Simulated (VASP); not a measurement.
# GeS in VASP: one cell, several levels of theory

Aim: gap, levels, forces and stress of GeS (rocksalt), under +2.7 % shear in the xy plane at fixed geometry. Runs: PBE, r2SCAN. The results are then set beside those of the unnamed code for the same cell. This is a trial cell built on a prototype, not taken from a measured structure, and it needn't be the compound's ground state.

Code: VASP 6.6.1. PAW datasets, plane waves. Note: simulated data, non-magnetic, for a generated structure that need not be the stable one.

## 1. The cell

The cell comes from an earlier relaxation with r2SCAN in another program, then strained, with the atoms relaxed again.

The symmetry is Immm (No. 71, orthorhombic); conventional cell a = 3.763 Å, b = 3.864 Å, c = 5.393 Å, 19.61 Å³ an atom. Ge has 6 S at 2.70 Å; S has 6 Ge at 2.70 Å.

Structure file:

```cif
data_structure
_symmetry_space_group_name_H-M 'Immm'
_symmetry_Int_Tables_number 71
_cell_length_a 3.7630
_cell_length_b 3.8645
_cell_length_c 5.3934
_cell_angle_alpha 90.000
_cell_angle_beta 90.000
_cell_angle_gamma 90.000
_cell_volume 78.43
loop_
_atom_site_label
_atom_site_type_symbol
_atom_site_symmetry_multiplicity
_atom_site_Wyckoff_symbol
_atom_site_fract_x
_atom_site_fract_y
_atom_site_fract_z
_atom_site_occupancy
Ge1 Ge 2 a 0.00000 0.00000 0.00000 1
S1 S 2 c 0.50000 0.50000 0.00000 1
```

## 2. PBE at this geometry

File INCAR:

```
ENCUT = 520.000000
SIGMA = 0.020000
EDIFF = 1.00e-07
GGA = PE
PREC = Accurate
IBRION = -1
ISIF = 2
ISMEAR = -1
NBANDS = 17
NELM = 120
NSW = 0
LASPH = .TRUE.
LCHARG = .TRUE.
LELF = .TRUE.
LWAVE = .FALSE.
LREAL = .FALSE.
```

File KPOINTS:

```
KPOINTS created by Atomic Simulation Environment
0
Gamma
8 8 8
0 0 0
```

File KPOINTS_OPT:

```
special points
7
Reciprocal
0.0000000000 0.0000000000 0.0000000000 1
0.5000000000 0.0000000000 0.5000000000 1
0.6250000000 0.2500000000 0.6250000000 1
0.3750000000 0.3750000000 0.7500000000 1
0.5000000000 0.5000000000 0.5000000000 1
0.5000000000 0.2500000000 0.7500000000 1
0.5000000000 0.4750000000 0.5250000000 1
```

File POSCAR:

```
Ge S
 1.0000000000000000
     0.0358663575000000    2.6967186120000002    2.6967186120000002
     2.6967186120000002    0.0358663575000000    2.6967186120000002
     2.7325849695000000    2.7325849695000000    0.0000000000000000
 Ge  S
   1   1
Cartesian
  0.0000000000000000  0.0000000000000000  0.0000000000000000
  2.7325849695000004  2.7325849695000004  2.6967186120000002
```

Potentials: the recommended PBE PAW datasets, 20 valence electrons in the neutral cell.

Started as:

```
$ mpirun -np 1 vasp_std
```

Printed to the terminal (iteration lines stand in OSZICAR):

```text
POSCAR found type information on POSCAR GeS
 POSCAR found :  2 types and       2 ions
 LDA part: xc-table for (Slater+PW92), standard interpolation
 POSCAR, INCAR and KPOINTS ok, starting setup
 FFT: planning ... GRIDC
 FFT: planning ... GRID_SOFT
 FFT: planning ... GRID
 WAVECAR not read
 entering main loop
 Start KPOINTS_OPT (optional k-point list driver)
k-point batch [1-7\7]
```

OSZICAR:

```text
N       E                     dE             d eps       ncg     rms          rms(c)
DAV:   1     0.116204692323E+03    0.11620E+03   -0.10212E+04  3561   0.257E+03
DAV:   2     0.495185217408E+01   -0.11125E+03   -0.10666E+03  3542   0.463E+02
DAV:   3    -0.887288502737E+01   -0.13825E+02   -0.13723E+02  3868   0.101E+02
DAV:   4    -0.923041092221E+01   -0.35753E+00   -0.35712E+00  4071   0.162E+01
DAV:   5    -0.923613225641E+01   -0.57213E-02   -0.57205E-02  4160   0.239E+00    0.639E+00
DAV:   6    -0.903912796522E+01    0.19700E+00   -0.53980E-01  4831   0.458E+00    0.417E+00
DAV:   7    -0.904149100826E+01   -0.23630E-02   -0.69077E-02  3687   0.140E+00    0.196E+00
DAV:   8    -0.904351700109E+01   -0.20260E-02   -0.80724E-03  4206   0.988E-01    0.117E-01
DAV:   9    -0.904347449020E+01    0.42511E-04   -0.10241E-03  4821   0.370E-01    0.512E-02
DAV:  10    -0.904353532572E+01   -0.60836E-04   -0.13857E-04  4012   0.812E-02    0.223E-02
DAV:  11    -0.904353876374E+01   -0.34380E-05   -0.19392E-05  4500   0.602E-02    0.729E-03
DAV:  12    -0.904353888416E+01   -0.12041E-06   -0.18908E-06  4446   0.198E-02    0.175E-03
DAV:  13    -0.904353867709E+01    0.20707E-06   -0.13339E-07  3273   0.563E-03    0.121E-03
DAV:  14    -0.904353863541E+01    0.41681E-07   -0.32974E-08  2324   0.188E-03
   1 F= -.90435386E+01 E0= -.90434573E+01  d E =-.162700E-03
       N       E                     dE             ncg
DAV:   1     0.257866144263E+04   -0.47660E+04      256
DAV:   2     0.180205080276E+04   -0.77661E+03      262
DAV:   3     0.169564668957E+04   -0.10640E+03      273
DAV:   4     0.169267177031E+04   -0.29749E+01      329
DAV:   5     0.169262754752E+04   -0.44223E-01      291
DAV:   6     0.169262621514E+04   -0.13324E-02      320
DAV:   7     0.169262616097E+04   -0.54178E-04      348
DAV:   8     0.169262615935E+04   -0.16151E-05      296
DAV:   9     0.169262615927E+04   -0.77061E-07      276
```

The lines after F= are the extra pass for the points of KPOINTS_OPT, at fixed density; their E is not a total energy.

Parts of OUTCAR:

```text
k-points           NKPTS =     95   k-points in BZ     NKDIM =     95   number of bands    NBANDS=     17

   NELECT =      20.0000    total number of electrons

   dimension x,y,z NGX =    28 NGY =   28 NGZ =   30
   dimension x,y,z NGXF=    56 NGYF=   56 NGZF=   60

  energy-cutoff  :      520.00
  volume of cell :       39.22
      direct lattice vectors                 reciprocal lattice vectors
     0.035866358  2.696718612  2.696718612    -0.187909719  0.187909719  0.185410520
     2.696718612  0.035866358  2.696718612     0.187909719 -0.187909719  0.185410520
     2.732584969  2.732584969  0.000000000     0.182976927  0.182976927 -0.185410520

 k-points in reciprocal lattice and weights: KPOINTS created by Atomic Simulation Env
   0.00000000  0.00000000  0.00000000       0.002
   0.12500000  0.00000000  0.00000000       0.008
   0.25000000  0.00000000  0.00000000       0.008
   0.37500000  0.00000000  0.00000000       0.008
   0.50000000  0.00000000  0.00000000       0.004
   0.12500000  0.12500000  0.00000000       0.004
   0.25000000  0.12500000  0.00000000       0.008
   0.37500000  0.12500000  0.00000000       0.008
[... 87 more k-points ...]

 E-fermi :   6.4844

 k-point     1 :       0.0000    0.0000    0.0000
  band No.  band energies     occupation
      1     -18.9305      2.00000
      2     -18.9299      2.00000
      3     -18.9293      2.00000
      4     -18.9290      2.00000
      5     -18.9286      2.00000
      6      -8.9309      2.00000
      7       1.2105      2.00000
      8       3.3900      2.00000
      9       3.5189      2.00000
     10       3.6581      2.00000
     11      10.8005      0.00000
     12      10.8300      0.00000
     13      10.8779      0.00000
     14      12.0759      0.00000
     15      12.2861      0.00000
     16      12.4865      0.00000
     17      14.5259      0.00000

 k-point     2 :       0.1250    0.0000    0.0000
  band No.  band energies     occupation
      1     -18.9305      2.00000
      2     -18.9302      2.00000
      3     -18.9287      2.00000
      4     -18.9283      2.00000
      5     -18.9282      2.00000
      6      -8.7548      2.00000
      7       0.2894      2.00000
      8       3.3974      2.00000
      9       3.5595      2.00000
     10       4.2569      2.00000
     11       9.8184      0.00000
     12       9.8609      0.00000
     13       9.9151      0.00000
     14      12.5421      0.00000
     15      12.5461      0.00000
     16      12.8284      0.00000
     17      15.8994      0.00000

 k-point     3 :       0.2500    0.0000    0.0000
  band No.  band energies     occupation
      1     -18.9323      2.00000
      2     -18.9314      2.00000
      3     -18.9284      2.00000
      4     -18.9253      2.00000
      5     -18.9252      2.00000
      6      -8.2565      2.00000
      7      -1.3121      2.00000
      8       3.4429      2.00000
      9       3.5743      2.00000
     10       5.1068      2.00000
     11       8.3839      0.00000
     12       8.4035      0.00000
     13       8.5196      0.00000
     14      13.0867      0.00000
     15      13.7489      0.00000
     16      14.0680      0.00000
     17      18.5132      0.00000

 k-point     4 :       0.3750    0.0000    0.0000
  band No.  band energies     occupation
      1     -18.9341      2.00000
      2     -18.9330      2.00000
      3     -18.9280      2.00000
      4     -18.9222      2.00000
      5     -18.9221      2.00000
      6      -7.5752      2.00000
      7      -2.7791      2.00000
      8       3.5394      2.00000
      9       3.6325      2.00000
     10       5.7435      2.00000
     11       7.2499      0.00000
     12       7.3385      0.00000
     13       7.4516      0.00000
     14      14.4257      0.00000
     15      15.5860      0.00000
     16      15.9447      0.00000
     17      19.2729      0.00000

 k-point     5 :       0.5000    0.0000    0.0000
  band No.  band energies     occupation
      1     -18.9348      2.00000
      2     -18.9336      2.00000
      3     -18.9279      2.00000
      4     -18.9210      2.00000
      5     -18.9208      2.00000
      6      -7.1767      2.00000
      7      -3.4571      2.00000
      8       3.6008      2.00000
      9       3.6747      2.00000
     10       6.2796      1.99993
     11       6.5104      0.42921
     12       6.9391      0.00000
     13       7.0518      0.00000
     14      15.8075      0.00000
     15      17.3383      0.00000
     16      17.4270      0.00000
     17      18.0059      0.00000

 k-point     6 :       0.1250    0.1250    0.0000
  band No.  band energies     occupation
      1     -18.9318      2.00000
      2     -18.9295      2.00000
      3     -18.9292      2.00000
      4     -18.9277      2.00000
      5     -18.9274      2.00000
      6      -8.7010      2.00000
      7       0.1895      2.00000
      8       3.0469      2.00000
      9       3.3318      2.00000
     10       4.8089      2.00000
     11       8.4316      0.00000
     12      10.6858      0.00000
     13      10.7337      0.00000
     14      11.4093      0.00000
     15      13.3650      0.00000
     16      13.7275      0.00000
     17      14.7661      0.00000

 k-point     7 :       0.2500    0.1250    0.0000
  band No.  band energies     occupation
      1     -18.9331      2.00000
      2     -18.9299      2.00000
      3     -18.9297      2.00000
      4     -18.9258      2.00000
      5     -18.9248      2.00000
      6      -8.3157      2.00000
      7      -0.8854      2.00000
      8       2.8275      2.00000
      9       3.1916      2.00000
     10       5.1501      2.00000
     11       7.5881      0.00000
     12       9.9047      0.00000
     13       9.9781      0.00000
     14      11.5943      0.00000
     15      14.5056      0.00000
     16      14.6666      0.00000
     17      16.4330      0.00000

 k-point     8 :       0.3750    0.1250    0.0000
  band No.  band energies     occupation
      1     -18.9344      2.00000
      2     -18.9317      2.00000
      3     -18.9285      2.00000
      4     -18.9239      2.00000
      5     -18.9219      2.00000
      6      -7.6910      2.00000
      7      -2.2499      2.00000
      8       2.8394      2.00000
      9       3.0513      2.00000
     10       4.7973      2.00000
     11       7.6386      0.00000
     12       8.7429      0.00000
     13       9.0640      0.00000
     14      12.6672      0.00000
     15      15.9731      0.00000
     16      16.2288      0.00000
     17      19.0984      0.00000

 k-point     9 :       0.5000    0.1250    0.0000
  band No.  band energies     occupation
      1     -18.9348      2.00000
      2     -18.9332      2.00000
      3     -18.9273      2.00000
      4     -18.9222      2.00000
      5     -18.9207      2.00000
      6      -7.1435      2.00000
      7      -3.2005      2.00000
      8       2.6962      2.00000
      9       3.1016      2.00000
     10       4.8272      2.00000
     11       7.4255      0.00000
     12       7.7503      0.00000
     13       8.9495      0.00000
     14      14.4844      0.00000
     15      16.9817      0.00000
     16      17.4984      0.00000
     17      17.9261      0.00000

 k-point    10 :      -0.3750    0.1250    0.0000
  band No.  band energies     occupation
      1     -18.9338      2.00000
      2     -18.9337      2.00000
      3     -18.9274      2.00000
      4     -18.9220      2.00000
      5     -18.9216      2.00000
      6      -7.2684      2.00000
      7      -3.0064      2.00000
      8       2.3947      2.00000
      9       3.5117      2.00000
     10       5.3791      2.00000
     11       6.9416      0.00000
     12       7.2289      0.00000
     13       9.4510      0.00000
     14      14.4456      0.00000
     15      15.4860      0.00000
     16      17.4328      0.00000
     17      18.6999      0.00000

 k-point    11 :      -0.2500    0.1250    0.0000
  band No.  band energies     occupation
      1     -18.9330      2.00000
      2     -18.9319      2.00000
      3     -18.9282      2.00000
      4     -18.9249      2.00000
      5     -18.9229      2.00000
      6      -7.8987      2.00000
      7      -1.8689      2.00000
      8       2.4073      2.00000
      9       3.7901      2.00000
     10       5.7473      2.00000
     11       7.0158      0.00000
     12       7.4175      0.00000
     13      10.0691      0.00000
     14      13.2060      0.00000
     15      13.7107      0.00000
     16      16.5940      0.00000
     17      17.4415      0.00000

[... the tables of k-points 12 to 95 left out ...]

  Total        0.3538070      0.3538070      0.3482861     -0.2058088      0.0000000      0.0000000
  in kB       14.4549631     14.4549631     14.2294028     -8.4084223      0.0000000      0.0000000
  external PRESSURE =      14.3797764 kB  Pullay stress =       0.0000000 kB

 POSITION                                       TOTAL-FORCE (eV/Angst)
 -----------------------------------------------------------------------------------
      0.00000      0.00000      0.00000         0.000000     -0.000000     -0.000000
      2.73258      2.73258      2.69672         0.000000      0.000000      0.000000
 -----------------------------------------------------------------------------------
    total drift:                               -0.000000      0.000000      0.000000

  FREE ENERGIE OF THE ION-ELECTRON SYSTEM (eV)
  ---------------------------------------------------
  free  energy   TOTEN  =        -9.0435386354 eV

  energy  without entropy=       -9.0433759353  energy(sigma->0) =       -9.04345729
```

Hardware: 1 MPI rank of Intel Xeon 6975P-C, shared host.

The levels at the points of KPOINTS_OPT are read from vasprun.xml.

Near the gap, in eV above the top of the last filled band v; c is the band after it:

```csv
point,v−1,v,c,c+1
Γ,-2.94,-2.80,4.34,4.37
X,-4.75,-4.75,2.56,5.57
U,-4.21,-3.39,3.30,3.39
K,-4.06,-3.35,3.37,3.45
L,-2.68,0.00,0.21,0.65
W,-6.11,-1.44,1.20,4.99
```

Gap with PBE: 0.05 eV, valence top at L, conduction bottom at (0.50, 0.00, 0.00). Least direct gap: 0.21 eV. The pressure is 1.44 GPa; the forces vanish within 0.01 eV/Å.

Axes a, b and c in the maps are those of this run's conventional cell (a, b, c = 3.763, 3.864, 5.393 Å).

Density in a lattice plane of the grid's cell (edges 3.76 and 5.39 Å, at 0.000 of the third edge), which holds Ge and S.

Ten even steps from '0' (-0.24 e/Å³) to '9' (18.95 e/Å³):
```
7520000000000025
3210000000000012
0000000000000000
0000000000000000
0000000000000000
0000000000000000
0000000000000000
0000000000000000
0000000000000000
0000000000000000
0000000000000000
0000000000000000
0000000000000000
0000000000000000
0000000000000000
0000000000000000
0000000000000000
3210000000000012
7520000000000025
9741000000000147
```
Columns run along the first of these edges and rows up along the second, over one cell in 16 and 20 even steps from the bottom left corner. Atoms in the plane (fractional): Ge at (0.00, 0.00), S at (1.00, 0.50).

ELF in the same plane.

Ten even steps from '0' (0.02) to '9' (0.86):
```
4345531000135543
4455431000134554
5554320000023455
4443200000002344
5543100000001345
8876420000024678
9998741000147899
9999862000268999
5799973101379997
2489974101479984
5799973101379997
9999862000268999
9998741000147899
8876420000024678
5543100000001345
4443200000002344
5554320000023455
4455431000134554
4345531000135543
9435532000235534
```
Columns run along the first of these edges and rows up along the second, over one cell in 16 and 20 even steps from the bottom left corner. Atoms in the plane (fractional): Ge at (0.00, 0.00), S at (1.00, 0.50).

Both are smooth fields of the valence electrons: close to the nuclei they are not physical.

Outside the cores ELF peaks at 0.86 in the shell around S, 0.8 Å from S; 0.53 in the shell around Ge, 0.8 Å from Ge.

[end of part 1 of 2]

Wall times with 2 atoms in the input: PBE single point, 26 s; r2SCAN single point, 1.8 min. They ran on one MPI rank of Intel Xeon 6975P-C. Each time covers all that its run computed. The machines were shared, so the times are rough.
